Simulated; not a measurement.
Relaxed sheet of GdSeCl:

```yaml
crystal:
  lattice:
    - [3.94781, 0.00000, 0.00000]
    - [-1.97390, 3.41890, 0.00000]
    - [0.00000, 0.00000, 32.00000]
  periodic: [true, true, false]
  atoms:
    - { symbol: Gd, position: [0.00000, 0.00000, 0.50222] }
    - { symbol: Se, position: [0.33333, 0.66667, 0.55208] }
    - { symbol: Cl, position: [0.33333, 0.66667, 0.44571] }
```

Method: DFT PBE+U+D3(BJ), scalar-relativistic, plane waves, PAW. Settings: cutoff 420 eV, Γ-centred mesh 9×9×1 on the computed 3-atom cell, Gaussian smearing of 0.02 eV; U_eff Gd 6.00 eV on the f shells (Löwdin-orthogonalised atomic orbitals); collinear spin with starting moments 7.7 0.0 0.0 μB. No periodic images along c.

Atoms relax at each strain; gaps are the least on the k mesh and, where one was run, the band path; stress is positive in compression. Unstrained, the thickness is 3.404 Å; its gap was read on the k mesh alone and doesn't compare with the rows, so it is left out.

(1) How does it respond to biaxial strain?

The state reached may not be the lowest one. Spin-orbit coupling is left out, which matters for the bands of heavy elements. The sheet is a generated trial structure of the 1H type, which may not exist.

Results:

(1) 
```json
{"strain (%)": "-4", "ΔE (meV/cell)": "90.5", "σxx (N/m)": "2.89", "σyy (N/m)": "2.89", "gap": "1.82 eV", "thickness (Å)": "3.492"}
{"strain (%)": "-2", "ΔE (meV/cell)": "21.8", "σxx (N/m)": "1.34", "σyy (N/m)": "1.34", "gap": "2.01 eV", "thickness (Å)": "3.448"}
{"strain (%)": "+2", "ΔE (meV/cell)": "20.8", "σxx (N/m)": "-1.19", "σyy (N/m)": "-1.19", "gap": "2.19 eV", "thickness (Å)": "3.365"}
{"strain (%)": "+4", "ΔE (meV/cell)": "80.4", "σxx (N/m)": "-2.22", "σyy (N/m)": "-2.22", "gap": "2.13 eV", "thickness (Å)": "3.330"}
{"strain (%)": "+7", "ΔE (meV/cell)": "234.9", "σxx (N/m)": "-3.52", "σyy (N/m)": "-3.52", "gap": "2.02 eV", "thickness (Å)": "3.285"}
```

The stresses at ±2 % give slopes of 63 (xx) and 63 N/m (yy), which are C11 + C12 and C22 + C12 of the sheet. The energy agrees: (ΔE₊ + ΔE₋)/(ε²·A) with A = 13.50 Å² is 126 N/m, against their sum of 126 N/m.

Wall times with 3 atoms in the input, where recorded: PBE+U+D3(BJ) cell relaxation, 48 s; PBE+U+D3(BJ) relaxation (5 runs), 45 to 72 s each. They ran on 4 threads of Arm Neoverse V1. Launch command: `dft run input.yaml --threads 4 --pin off --max-ram 7168MiB --backend cpu --events-out ev --progress --plain --runs-dir out`. Each time covers all that its run computed. The hosts were shared with other jobs. The program was a development build.
